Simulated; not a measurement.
These are results of an electronic-structure code, DFT PBE, scalar-relativistic, plane waves, PAW, and for the lanthanide a 4f-in-core norm-conserving potential, not measurements. All cells share a 690 eV cutoff and Γ-centred k meshes spaced at most about 0.3 Å⁻¹ (about 0.25 or finer for metals, 2π included). No spin polarisation.

These are static total energies at zero pressure.

**Question.** Order these relaxed structures of Ho4S by energy, lowest first, with the energy over the lowest of them.
A.

```
Ho S
1.0
     1.81833    1.04981   12.11500
    -1.81833    1.04981   12.11500
     0.00000   -2.09963   12.11500
Ho S
4 1
Cartesian
  0.0000 0.0000 22.5041
  0.0000 0.0000 7.4798
  0.0000 0.0000 28.8652
  0.0000 0.0000 13.8409
  0.0000 0.0000 0.0000
```

B.

```
Ho S
1.0
    -2.65077    2.65077    5.09438
     2.65077   -2.65077    5.09438
     2.65077    2.65077   -5.09438
Ho S
4 1
Direct
  0.25873 0.25873 0.00000
  0.74126 0.74126 0.00000
  0.50000 0.00000 0.50000
  0.00000 0.50000 0.50000
  0.00000 0.00000 0.00000
```

C.

```
Ho S
1.0
     5.24806    0.00000    0.00000
     0.00000    5.24806    0.00000
     0.00000    0.00000    5.24806
Ho S
4 1
Direct
  0.50000 0.00000 0.50000
  0.50000 0.50000 0.00000
  0.00000 0.50000 0.50000
  0.00000 0.00000 0.00000
  0.50000 0.50000 0.50000
```

**Answer.** A (0 meV/atom), B (81 meV/atom), C (104 meV/atom). Forms: A R-3m; B I4/mmm; C Pm-3m. Counting Ho atoms around S (those within 1.25 times the shortest such distance or 1.15 times the sum of covalent radii): A has S 6; B has S 6; C has S 6. All come from invented guesses. The lowest form computed isn't among them: it has space group P-3m1 (No. 164), 27.8 Å³/atom and lies 16 meV/atom below the best shown.

For metals, differences of a few meV/atom aren't resolved. Cells relaxed within their symmetry can be saddle points. Some types were kept out of the candidates beforehand, so the set may lack a known form.

The lanthanide is trivalent by construction, without f bands, f moments or other valences.
